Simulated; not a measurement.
Computed with DFT PBE, scalar-relativistic, plane waves, PAW. Cutoff 420 eV, Γ-centred 3×3×3 mesh (9-atom cell), Gaussian smearing of 0.02 eV, no spin polarisation.

The zero of energy is the elements' standard structures at the same level; no fitted shifts are applied.

Problem. Suggest a trial structure for a trigonal wide-gap insulator made of Li and S, with a gap near 3.4 eV, a formation energy near −1.01 eV/atom and about 50 Å³ per atom, in a cell of 9 atoms.

Solution. Li₂S, space group R32 (No. 155). Li on its first site is surrounded by 2 S at 2.26 Å; Li on its second site is surrounded by 2 S at 2.26 Å; S has 4 Li at 2.26 Å.

Space group R32:H (No. 155). a = 11.714 Å, b = 11.714 Å, c = 11.429 Å, α = 90.00°, β = 90.00°, γ = 120.00°
| atom | site | symmetry | x | y | z |
| --- | --- | --- | --- | --- | --- |
| Li | 9d | .2 | 0.2970 | 0.9636 | 0.3333 |
| Li | 9e | .2 | 0.1538 | 0.1538 | 0.5000 |
| S | 9e | .2 | 0.2170 | 0.0000 | 0.5000 |

The volume per atom is 50.30 Å³. The density is 0.51 g/cm³, the formation energy is −1.006 eV/atom and the gap on the 3×3×3 mesh of the 9-atom cell is 3.36 eV.

It was reached by relaxing an invented guess, and it needn't be the stable form of this composition. The answer needn't be unique; the calculation gave this one.

Kohn–Sham gaps at this level usually fall short of measured ones. The reference form of S is held partly by dispersion forces, which this level lacks. Symmetry constrained the relaxation, so the result can be a saddle point. Another cell of Li2S relaxed alike, in P6_122, lies 22 meV/atom lower, so this cell isn't the stable form at this level.

Wall-clock times, where recorded: PBE single point (9 atoms), 6.9 s; PBE cell relaxation (3 runs, 9 to 18 atoms), 27 s to 3.9 min each. They ran on one thread of Arm Neoverse V1 or Arm Neoverse V2. Launch command: `dft run input.yaml --threads 1 --pin off --max-ram 2560MiB --backend cpu --events-out ev --progress --plain --runs-dir out`. The times give a sense of scale, and aren't a controlled comparison. The hosts were shared, and the program was a development build.
